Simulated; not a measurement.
Method: DFT PBE, scalar-relativistic, plane waves, PAW. All cells share a 420 eV cutoff and Γ-centred k meshes spaced about 0.3 Å⁻¹ or finer (0.25 for metals, 2π included). Collinear spin where magnetic atoms keep a moment.

All energies are static (0 K, no zero-point motion).

Two relaxed structures of HWCl₆:

1. (ferromagnetic moments up to 0.5 μB)

```
H W Cl
1.0
     6.40822    0.00000    0.00000
     2.05471    6.45375    0.00000
     2.77121    2.07343    6.11462
H W Cl
1 1 6
Direct
  0.50000 0.00000 0.00000
  0.00000 0.00000 0.00000
  0.74191 0.00298 0.82024
  0.25809 0.99702 0.17977
  0.17695 0.25734 0.68661
  0.82305 0.74266 0.31339
  0.25481 0.72272 0.87355
  0.74519 0.27728 0.12645
```

2. (ferromagnetic moments up to 0.6 μB)

```
H W Cl
1.0
    -4.08335    4.08335    3.98998
     4.08335   -4.08335    3.98998
     4.08335    4.08335   -3.98998
H W Cl
1 1 6
Direct
  0.50000 0.50000 0.00000
  0.00000 0.00000 0.00000
  0.30761 0.30761 0.00000
  0.69239 0.69239 0.00000
  0.92797 0.72758 0.65556
  0.72758 0.07203 0.79961
  0.27242 0.92797 0.20039
  0.07203 0.27242 0.34444
```

Task: Which would you expect to be lower, and how large is the difference?

Result: Cell 1 is lower, by 142 meV/atom. Cell 1 has space group P-1 (No. 2), 31.6 Å³/atom and no gap on its mesh; cell 2 has space group I4/m (No. 87), 33.3 Å³/atom and no gap. Counting Cl or H atoms around W (for each partner element, those within 1.25 times its shortest distance or 1.15 times the sum of covalent radii, where it is the nearest in units of that sum or under 1.3), cell 1 and cell 2 both have W 6. Both come from trial cells of a structure search.

Weakly bound directions are ill-defined at this level, which has no dispersion term (P-1, I4/m), and this can change margins and order among such cells. These runs have no spin–orbit coupling, which can matter for W. With hydrogen, zero-point motion can shift such differences by 10 meV/atom or more. Another magnetic order may lie lower. Cells relaxed within their symmetry can be saddle points.

Of two of the runs behind this (PBE cell relaxation; inputs of 8 atoms), the shorter needed 99 s of wall time and the longer 4.8 min, on 1 to 4 threads of Intel Xeon Platinum 8259CL (Skylake/Cascade Lake). Launch command of the longer: `dft run input.yaml --threads 4 --pin off --max-ram 10240MiB --backend cpu --events-out ev --progress --plain --runs-dir out`. The hosts were shared with other jobs. The program was a development build.
